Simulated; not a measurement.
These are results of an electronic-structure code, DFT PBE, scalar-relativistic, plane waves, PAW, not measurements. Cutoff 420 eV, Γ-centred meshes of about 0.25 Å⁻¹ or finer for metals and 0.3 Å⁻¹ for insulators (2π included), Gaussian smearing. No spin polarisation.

All energies are static (0 K, no zero-point motion).

Two forms of NiMoIrPdW were relaxed alike.

A.

```xyz
5
Lattice="-1.3700 1.3700 9.7165 1.3700 -1.3700 9.7165 1.3700 1.3700 -9.7165" Properties=species:S:1:pos:R:3 pbc="T T T"
Ni    0.0000    0.0000    3.8597
Mo    0.0000    0.0000   11.8390
Pd    0.0000    0.0000   15.4122
Ir    0.0000    0.0000    7.7623
W     0.0000    0.0000   19.3484
```

B.

```xyz
10
Lattice="2.7708 0.0000 0.0000 -1.3854 2.3996 0.0000 0.0000 0.0000 22.0199" Properties=species:S:1:pos:R:3 pbc="T T T"
Ni    0.0000    1.5997   18.7347
Ni    1.3854    0.7999    3.2852
Mo    1.3854    0.7999   16.7481
Mo    0.0000    1.5997    5.2719
Pd    0.0000    1.5997    1.1734
Pd    1.3854    0.7999   20.8465
Ir    0.0000    1.5997   14.4949
Ir    1.3854    0.7999    7.5250
W     0.0000    1.5997    9.7807
W     1.3854    0.7999   12.2392
```

Task: Which form is favoured at zero pressure, and by what margin per atom?

Result: A is lower, by 13 meV/atom. A has space group I4mm (No. 107), 14.6 Å³/atom and no gap on its mesh; B has space group P-3m1 (No. 164), 14.6 Å³/atom and no gap. In A, Ni is surrounded by 4 Mo at 2.60 Å, 4 Pd at 2.67 Å and 4 Ni at 2.74 Å; Mo has 4 Ni at 2.60 Å, 4 Mo at 2.74 Å and 4 W at 2.94 Å; Pd is surrounded by 4 Ni at 2.67 Å, 4 Pd at 2.74 Å and 4 Ir at 2.83 Å; Ir is surrounded by 4 W at 2.69 Å, 4 Ir at 2.74 Å and 4 Pd at 2.83 Å; W is surrounded by 4 Ir at 2.69 Å, 4 W at 2.74 Å and 4 Mo at 2.94 Å. In B, Ni has 3 Mo at 2.55 Å, 3 Pd at 2.65 Å and 6 Ni at 2.77 Å; around Mo lie 3 Ni at 2.55 Å, 3 Ir at 2.76 Å and 6 Mo at 2.77 Å; Pd has 3 Ni at 2.65 Å and 9 Pd at 2.77–2.84 Å; Ir has 3 Mo at 2.76 Å, 3 W at 2.77 Å and 6 Ir at 2.77 Å; around W lie 3 Ir at 2.77 Å and 9 W at 2.77–2.93 Å. Both come from trial cells of a structure search.

For metals, differences of a few meV/atom aren't resolved. These runs have no spin–orbit coupling, which can matter for Ir and W. Trial moments fell under 0.15 μB along the way in I4mm and P-3m1; another start might hold them. With atoms moved at random, A and B came back.

Wall time of the runs, where recorded: PBE single point (2 runs, 5 to 10 atoms), 9.1 to 29 s each on 5 threads; PBE cell relaxation (2 runs, 5 to 10 atoms), 50 to 60 s each on 5 threads; PBE phonon run (2 runs), 3.9 to 20 min each on 12 threads. They ran on Arm Neoverse V2. Launch command of the longest: `dft run input.yaml --threads 12 --pin off --max-ram 43008MiB --backend cpu --events-out ev --progress --plain --runs-dir out`. This isn't a like-for-like benchmark. The hosts were shared, and the program was a development build.
